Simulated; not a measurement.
## Charge transition levels of N started on a C site in diamond

Supercell of 216 atoms (a = 10.661 Å, b = 10.661 Å, c = 10.661 Å, α = 90.00°, β = 90.00°, γ = 90.00°), the single k point (¼, ¼, ¼) without its symmetry partners, the program with PAW and plane waves, without spin–orbit coupling. Each charge state was relaxed with PBEsol; other functionals are single points on PBEsol atoms; where several starts ran, each row takes the lowest. The valence top and gap of the host come from its small cell on a dense mesh, with the band extrema sought between the mesh points, lined up by the mean potential. Energies hold the monopole and alignment terms (assumed dielectric constant 5.7) and put the Fermi level at the host's valence top.

Measured values that the calculation tries to reproduce:

- C: 1.7 eV; substitutional nitrogen N0 donor level below the conduction band; literature value cited from early photoconductivity; thermal donor level, lower than the 2.2 eV optical photoionisation threshold because of lattice relaxation (3D-mapping and manipulation of photocurrent in an optoelectronic diamond device, 2024)

PBEsol (host gap 4.03 eV):

| charge | energy less that of q = +2 (eV) | moment (μB) | nearest atoms to the placed atom or the middle of the vacant sites (Å) |
| --- | --- | --- | --- |
| +2* | 0.000 | 0.0 | C 1.55, C 1.55, C 1.55, C 1.55 |
| +1 | -1.074 | 0 (no spin) | C 1.55, C 1.55, C 1.55, C 1.55 |
| 0 | 1.737 | 1.0 | C 1.47, C 1.47, C 1.47, C 2.01 |
| −1 | 5.413 | 0 (no spin) | C 1.44, C 1.44, C 1.44, C 2.16 |

(1) Where do the PBEsol transition levels lie? A level (q/q′) is [E(q′) − E(q)]/(q − q′).

HSE06 (host gap 5.31 eV):

```csv
charge,energy less that of q = +1 (eV),moment (μB),nearest atoms to the placed atom or the middle of the vacant sites (Å)
+1,0.000,0 (no spin),"C 1.55, C 1.55, C 1.55, C 1.55"
0,3.451,1.0,"C 1.47, C 1.47, C 1.47, C 2.01"
−1,8.055,0 (no spin),"C 1.44, C 1.44, C 1.44, C 2.16"
```

(2) Where do the HSE06 transition levels lie? A level (q/q′) is [E(q′) − E(q)]/(q − q′).

(3) By HSE06 the formation energies against the elements at the valence top are 0.63 eV (q = +1), 4.08 eV (q = 0), 8.69 eV (q = −1). Which of these states is stable with the Fermi level 3.98 eV above the valence top?

* the charge sits partly or wholly in a band of the host, so this cell can't place a level with this state, and a match or miss with it says little.

A level within a few tenths of an eV of an edge may be shallow, or near the edge only because that functional's gap is too small. A cell of this size at one k point can't place a shallow carrier.

By PBEsol the host's top filled band at this k point lies 0.33 eV below the valence top and its lowest empty band 0.48 eV above the conduction edge. A charge in those bands shifts the levels by as much, and the point-charge term doesn't apply to it.

A level outside the gap means that one of its two charge states isn't stable for a Fermi level in the gap, in this cell.

## Answers

(1) Among the charges computed, from the valence top: (+2/+1) at -1.07 eV (with a starred state), below the gap; (+1/0) at 2.81 eV; (0/−1) at 3.68 eV.

(2) Among the charges computed, from the valence top: (+1/0) at 3.45 eV; (0/−1) at 4.60 eV.

(3) E(q) + q·E_F gives 4.61 eV (q = +1), 4.08 eV (q = 0), 4.71 eV (q = −1), so q = 0.

Against the measurements:

```tsv
level of theory	level	counted	calculated (eV)	measured (eV)	miss (eV)	wall time of one state, shared host
PBEsol	(+1/0)	below this functional's conduction edge	1.22	1.70	-0.48	6.5 s on NVIDIA GB200 (relaxation)
HSE06	(+1/0)	below this functional's conduction edge	1.86	1.70	0.16	61 s on NVIDIA GB200
```

Temperature, zero-point motion and, unless named, spin–orbit coupling are missing from the calculation, and the cell is finite; a miss isn't the functional's alone. A depth counted from an edge carries the error of the functional's gap, so a match can rest on a cancellation.

Substitutional nitrogen is a deep donor in diamond with both functionals, which fits its failure to make the material conductive at room temperature. N⁺ has as many valence electrons as the carbon it replaces, and its four nearest carbons all lie at 1.55 Å. The extra electron of the neutral state would occupy an N–C antibonding orbital. Instead, one carbon moves out to 2.01 Å, leaving essentially a lone pair on nitrogen and an unpaired electron on that carbon. This relaxation pulls the donor level well below the conduction edge, unlike that of an effective-mass donor.

A second electron probably fills the same carbon-centred orbital, and repulsion between the two lone pairs would explain the further stretch to 2.16 Å. The acceptor level lies above the donor level with both functionals, so the neutral centre has its own stability window and doesn't disproportionate into N⁺ and N⁻. These levels connect relaxed states and so don't test the optical photoionisation threshold, which calls for a vertical transition.
